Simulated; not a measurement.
## Energy ranking of Zn₄SiN structures

The calculation used DFT PBE, scalar-relativistic, plane waves, PAW. All cells share a 420 eV cutoff and Γ-centred k meshes spaced at most about 0.3 Å⁻¹ (about 0.25 or finer for metals, 2π included). Spin is collinear in cells that carry moments; the others ran without spin or lost their moments.

Energies over the elements count from the elements' standard structures at the same level (N₂ as a molecule), with no fitted energy shifts.

These are static total energies at zero pressure. Larger cells and other orderings weren't all tried, so the list isn't exhaustive. For metals, differences of a few meV/atom aren't resolved. Another magnetic order may lie lower.

Invented guesses were relaxed alike, and ends that match in structure, energy and magnetic state were merged. ΔE counts from the first row. Coordination counts Si or Zn atoms around N (for each partner element, those within 1.25 times its shortest distance or 1.15 times the sum of covalent radii, where it is the nearest in units of that sum or under 1.3; the shortest distance is added where it is long for a bond). The ends were matched against large subsets of the Crystallography Open Database and the Materials Project, so a missing match doesn't prove that a structure is unreported.

```
#          reached from  type and space group  atoms  Å³/atom     coordination  ΔE (meV/atom)  gap on mesh (eV)           moments  in databases
1  Na4SeS type (P4/mmm)      P4/mmm (No. 123)      6     14.9   N 8 from 2.4 Å              0              0.00              none      no match
2  HfNbB4 type (P6/mmm)      P6/mmm (No. 191)      6     14.5   N 2 from 2.6 Å            475              0.00              none      no match
3           random cell      P6/mmm (No. 191)      6     21.4              N 2            525              0.00              none      no match
4   SmYCo4 type (F-43m)       F-43m (No. 216)      6     14.7  N 12 from 2.9 Å            525              0.00  parallel, 1.1 μB      no match
```

The lowest: Space group P4/mmm (No. 123), tetragonal, a = 3.987 Å, c = 5.609 Å. Around Zn lie 2 N at 2.38 Å, 2 Si at 2.50 Å, 1 Zn at 2.60 Å, 4 Zn at 2.82 Å and 1 Zn at 3.01 Å; Si has 8 Zn at 2.50 Å; N has 8 Zn at 2.38 Å. Its energy over the elements is +0.37 eV/atom. The separate elements lie lower, so it is unstable against them. An observed structure of this formula, if there is one, may be missing.

```
Zn Si N
1.0
     3.98687    0.00000    0.00000
     0.00000    3.98687    0.00000
     0.00000    0.00000    5.60854
Zn Si N
4 1 1
Direct
  0.50000 0.00000 0.76808
  0.00000 0.50000 0.23192
  0.50000 0.00000 0.23192
  0.00000 0.50000 0.76808
  0.50000 0.50000 0.50000
  0.00000 0.00000 0.00000
```

The second: Space group P6/mmm (No. 191), hexagonal, a = 4.399 Å, c = 5.180 Å. Zn has 5 Zn at 2.54–2.63 Å, 3 N at 2.84 Å and 3 Si at 2.86 Å; around Si lie 2 N at 2.59 Å and 12 Zn at 2.86 Å; N is surrounded by 2 Si at 2.59 Å and 12 Zn at 2.84 Å (long contacts). Counting Si or Zn atoms around N, the first has N 8 from 2.4 Å and the second has N 2 from 2.6 Å. Cells relaxed within their symmetry can be saddle points.

```yaml
crystal:
  lattice:
    - [4.39878, 0.00000, 0.00000]
    - [-2.19939, 3.80945, 0.00000]
    - [0.00000, 0.00000, 5.17982]
  atoms:
    - { symbol: Zn, position: [0.33333, 0.66667, 0.75372] }
    - { symbol: Zn, position: [0.33333, 0.66667, 0.24628] }
    - { symbol: Zn, position: [0.66667, 0.33333, 0.75372] }
    - { symbol: Zn, position: [0.66667, 0.33333, 0.24628] }
    - { symbol: Si, position: [0.00000, 0.00000, 0.50000] }
    - { symbol: N, position: [0.00000, 0.00000, 0.00000] }
```

Some types were kept out of the candidates beforehand, so the set may lack a known form.

The tetragonal arrangement is clearly preferred among these four structures, but even there nitrogen is poorly bonded. Its eight Zn neighbours at 2.38 Å lie well beyond a normal Zn–N bond, and silicon has only Zn as near neighbours. In the second structure, the Si–N contacts at 2.59 Å are likewise far too long for ordinary covalent bonds. The metal-like frameworks thus forgo the short, polar bonds that stabilise nitrides, which probably explains why even the best one cannot compensate for breaking the strong N₂ bond. Its closer Zn–N contacts probably also help to place it below the second structure.

The metallic character of the lowest structure follows from electron counting: one formula unit per cell has an odd number of electrons, so without spin polarisation a band must remain partly filled. Because silicon nitride is strongly stable against its elements, a mixture of it with zinc and leftover silicon should lie lower still, making the positive energy over the elements an underestimate of the drive to decompose.
